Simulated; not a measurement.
An ordered 4-atom cell of AlInAs2 on the zincblende lattice (P-4m2), relaxed with r2SCAN. Space group P-4m2 (No. 115), tetragonal; conventional cell a = 4.161 Å, c = 5.889 Å, 25.49 Å³ an atom. Around Al lie 4 As at 2.48 Å; around As lie 2 Al at 2.48 Å and 2 In at 2.62 Å; around In lie 4 As at 2.62 Å.

4 runs of the program on this cell differ in the functional (and in the settings that go with it). Levels are in eV from each run's valence top; v1 is the last filled band, c1 the first empty one.

Run A, mean stress 0.0 GPa (compression positive):
```
point     v2     v1    c1    c2
    Γ   0.00   0.00  1.20  2.04
    X  -1.43  -0.73  2.99  3.71
    M  -2.30  -2.12  1.79  1.79
```

Run B, mean stress +0.1 GPa (compression positive):
```
point     v2     v1    c1    c2
    Γ   0.00   0.00  1.49  2.32
    X  -1.51  -0.76  3.34  4.14
    M  -2.43  -2.24  2.07  2.07
```

Run C, mean stress +1.9 GPa (compression positive):
```
point     v2     v1    c1    c2
    Γ   0.00   0.00  0.68  1.74
    X  -1.37  -0.71  2.57  3.31
    M  -2.23  -2.06  1.48  1.48
```

Run D, mean stress -0.1 GPa (compression positive):
```
point     v2     v1    c1    c2
    Γ   0.00   0.00  2.10  2.98
    X  -1.53  -0.78  4.02  4.83
    M  -2.47  -2.27  2.72  2.72
```

**Question.** Match the runs to PBE, r2SCAN, HSE06, PBE0.

**Answer.** A is r2SCAN, B is HSE06, C is PBE, D is PBE0. In order of the gap: PBE 0.68, r2SCAN 1.20, HSE06 1.49, PBE0 2.10 eV.

Spin-unpolarised throughout. Whether this structure exists isn't addressed.

No spin-orbit coupling is included; it can move band edges with weight on the heavy atoms by tenths of an eV.

The stress of a hybrid is loosely converged in these runs.

The meshes of the hybrids are coarse, so their gaps aren't converged to the digits shown.

Wall-clock times with 4 atoms in the input: PBE band structure, 10 s; r2SCAN single point, 15 s; PBE relaxation, 22 s; r2SCAN relaxation, 43 s; PBE0 single point, 1.9 min; HSE06 single point, 2 min. They ran on 2 threads of Arm Neoverse V1. Launch command: `dft run input.yaml --threads 2 --pin off --max-ram 2211MiB --backend cpu --events-out ev --progress --plain --runs-dir out`. This isn't a like-for-like benchmark. The hosts were shared, so the times are rough. The program was a development build.
